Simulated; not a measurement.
NaAl5O2: start and end of a relaxation

The guess for NaAl5O2 was proposed by analogy with related compounds (P-3m1, No. 164). Its size is a guess.

start.cif

```cif
data_structure
_symmetry_space_group_name_H-M 'P 1'
_symmetry_Int_Tables_number 1
_cell_length_a 2.9000
_cell_length_b 2.9000
_cell_length_c 14.4000
_cell_angle_alpha 90.000
_cell_angle_beta 90.000
_cell_angle_gamma 120.000
_cell_volume 104.88
loop_
_atom_site_label
_atom_site_type_symbol
_atom_site_fract_x
_atom_site_fract_y
_atom_site_fract_z
_atom_site_occupancy
Na1 Na 0.00000 0.00000 0.00000 1
Al1 Al 0.66667 0.33333 0.17700 1
Al2 Al 0.33333 0.66667 0.82300 1
Al3 Al 0.33333 0.66667 0.33850 1
Al4 Al 0.00000 0.00000 0.50000 1
Al5 Al 0.66667 0.33333 0.66150 1
O1 O 0.33333 0.66667 0.11460 1
O2 O 0.66667 0.33333 0.88540 1
```

Method: DFT PBE, scalar-relativistic, plane waves, PAW. Cutoff 420 eV, Gaussian smearing, Γ-centred meshes. Cell and atoms relax first on a coarse mesh, the cell is then made exact in the group found at 0.06 to 0.08 Å, and last on a converged mesh; the steps can't lower the symmetry of their start. No spin polarisation.

end.cif

```cif
data_structure
_symmetry_space_group_name_H-M 'P 1'
_symmetry_Int_Tables_number 1
_cell_length_a 2.9006
_cell_length_b 2.9006
_cell_length_c 14.6318
_cell_angle_alpha 90.000
_cell_angle_beta 90.000
_cell_angle_gamma 120.000
_cell_volume 106.61
loop_
_atom_site_label
_atom_site_type_symbol
_atom_site_fract_x
_atom_site_fract_y
_atom_site_fract_z
_atom_site_occupancy
Na1 Na 0.00000 0.00000 0.00000 1
Al1 Al 0.66667 0.33333 0.18702 1
Al2 Al 0.33333 0.66667 0.81298 1
Al3 Al 0.33333 0.66667 0.34402 1
Al4 Al 0.00000 0.00000 0.50000 1
Al5 Al 0.66667 0.33333 0.65598 1
O1 O 0.33333 0.66667 0.11466 1
O2 O 0.66667 0.33333 0.88534 1
```

The symmetry stays P-3m1 (No. 164). The volume per atom grows by 1.7 %, from 13.1 to 13.3 Å³. The shortest distance goes from 1.90 Å (Al–O) to 1.98 Å (Al–O).

```
Volume per atom                            : 13.33 Å³
Density                                    : 2.96 g/cm³
Formation energy                           : −1.05 eV/atom
Gap on the 12×12×2 mesh of the 8-atom cell : 0 eV (a metal)
```

Formation energies are uncorrected and refer to the elements' standard structures at the same level (O₂ as a molecule).

The last run used Gaussian smearing of 0.10 eV. Symmetry constrained the relaxation, so the result can be a saddle point. Another cell of the same search, in R-3m, lies 125 meV/atom lower, so this cell isn't the stable form at this level.

Wall times, where recorded: PBE single point (2 runs, 8 atoms), 6.7 to 7 s each; PBE cell relaxation (3 runs, 8 to 16 atoms), 7.3 to 66 s each. They ran on one thread of Intel Xeon 6975P-C (Granite Rapids). Launch command: `dft run input.yaml --threads 1 --pin off --max-ram 2560MiB --backend cpu --events-out ev --progress --plain --runs-dir out`. This isn't a like-for-like benchmark. The hosts were shared, and the program was a development build.
